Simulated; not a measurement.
## HfH2 from its elements: all-electron against pseudopotential results

```
Hf H
1.0
    -1.74116    1.74116    2.16590
     1.74116   -1.74116    2.16590
     1.74116    1.74116   -2.16590
Hf H
1 2
Direct
  0.00000 0.00000 0.00000
  0.75000 0.25000 0.50000
  0.25000 0.75000 0.50000
```

The cell comes from a relaxation on PAW files under the same functional, begun from a database entry that needn't be the ground state.

All numbers are PBE results (scalar-relativistic) from the program, with a Γ-centred 10×10×10 k mesh, Fermi–Dirac smearing of 0.02 eV, no spin polarisation. Methods: LAPW: all electrons, basis error target 0.5 meV/atom; PAW: frozen-core files, cutoff 420 eV.

The elements are taken as H H2 gas, Hf hcp, each relaxed on PAW files under the same functional and computed by the same method as the compound; zero-point and thermal terms are left out.

Spin–orbit coupling is left out, which matters for the heavy atoms.

(1) What is the formation energy by LAPW, and how far do the other methods lie from it?

(2) Give the LAPW value for one formula unit in kJ/mol.

(3) How does the cell move when LAPW relaxes it further?

Results:

(1) -0.472 eV/atom; PAW -0.7 meV/atom. The compound is bound against these elements; other compounds of the system weren't compared.

(2) -0.472 eV/atom × 3 atoms × 96.485 kJ/(mol·eV) = -136.6 kJ/mol, at zero temperature and without zero-point motion.

(3) It takes no step: the LAPW pressure of 0.02 GPa and the forces already lie within the run's tolerances.

Cost: 3 timed runs behind this (inputs of 3 atoms) took 4.9 to 38 s of wall time each, on one thread of Arm Neoverse V1. Launch command: `dft run input.yaml --threads 1 --pin off --max-ram 3072MiB --backend cpu --events-out ev --progress --plain --runs-dir out`. The hosts were shared with other jobs. The program was a development build.
